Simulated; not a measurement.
**Electric field gradients in InGaAsP**

The calculation used an electronic-structure code, DFT PBEsol, scalar-relativistic, plane waves, PAW. Cutoff 420 eV, 12×12×12 k-points (Γ-centred), Fermi-Dirac smearing of 0.15 eV. No spin polarisation.

The cell, relaxed at this level:
```xyz
4
Lattice="2.0340 1.1743 6.7093 -2.0340 1.1743 6.7093 0.0000 -2.3486 6.7093" Properties=species:S:1:pos:R:3 pbc="T T T"
In    0.0000    0.0000    9.9945
Ga    0.0000    0.0000    0.0457
P     0.0000    0.0000    7.4512
As    0.0000    0.0000   17.7324
```

The cell was built by swapping an element in a database structure (itself possibly hypothetical) and relaxing; it need not be the stable form of this composition. Without a gap these results depend on the k mesh and the smearing. Spin–orbit coupling is left out, which matters for gradients at heavy nuclei.

Q: Give V_zz (10²¹ V/m²) and the asymmetry η at each distinct site.

A:
| atom | V_zz | η |
| --- | --- | --- |
| In (atom 1) | -0.506 | 0.00 |
| Ga (atom 2) | -0.485 | 0.00 |
| P (atom 3) | -1.50 | 0.00 |
| As (atom 4) | 4.55 | 0.00 |

The bands only touch here, so at this level the crystal is a zero-gap semiconductor or semimetal, not an ordinary metal; spin–orbit coupling, left out, can open or move such a gap.

Cost: 1 run of about 1.1 core-minutes, on Intel Xeon Platinum 8259CL (Skylake/Cascade Lake) (shared hosts).